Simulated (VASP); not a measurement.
Input of a VASP 6.6.1 run:

Contents of INCAR:

```
SYSTEM = Y
ALGO = Normal ; EDIFF = 1E-6
ENCUT = 520 ; GGA = PE
ISIF = 2 ; ISMEAR = 1
IVDW = 12 ; KPAR = 2
LASPH = .TRUE. ; LCHARG = .FALSE.
LREAL = .FALSE. ; LWAVE = .FALSE.
NBANDS = 54 ; NELM = 80
PREC = Accurate ; SIGMA = 0.1
```

KPOINTS

```
k-points
0
G
  15 15 4
  0 0 0
```

Contents of POSCAR:

```
Y                                       
1.0
    3.6446646000      0.0000000000      0.0000000000
   -1.8223323000      3.1563721800      0.0000000000
    0.0000000000      0.0000000000     22.8225599899
  Y             
     8
Direct
     0.0000000000000000    0.0000000000000000    0.0004779444444744
     0.3333330000000032    0.6666669999999968    0.1250000000000000
     0.0000000000000000    0.0000000000000000    0.2495220555555255
     0.3333330000000032    0.6666669999999968    0.3750000000000000
     0.6666669999999968    0.3333330000000032    0.5004779444444745
     0.3333330000000032    0.6666669999999968    0.6250000000000000
     0.6666669999999968    0.3333330000000032    0.7495220555555255
     0.3333330000000032    0.6666669999999968    0.8750000000000000
```

Potentials or basis: VASP PAW PBE potentials, release 64 (Y_sv).

Command:

```sh
$ cat potpaw_PBE.64/Y_sv/POTCAR > POTCAR
$ mpirun -np 2 vasp_std > vasp.out
```

Task: What does it give for the band gap on the k mesh?

Result: None (metal or under the smearing width).

Task: What does it give for the dispersion energy per atom?

Result: -0.335 eV.

Task: Estimate the pressure.

Result: -2.0 GPa.

Stress tensor (GPa, compression positive):
```
-2.20  0.00  0.00
 0.00 -2.20  0.00
 0.00  0.00 -1.69
```

The PBE+D3(BJ) single point behind this (8 atoms in its input) needed 9.3 min on 2 MPI ranks of Intel Xeon 6975P-C (Granite Rapids). The host was shared with other jobs, which can slow a run.
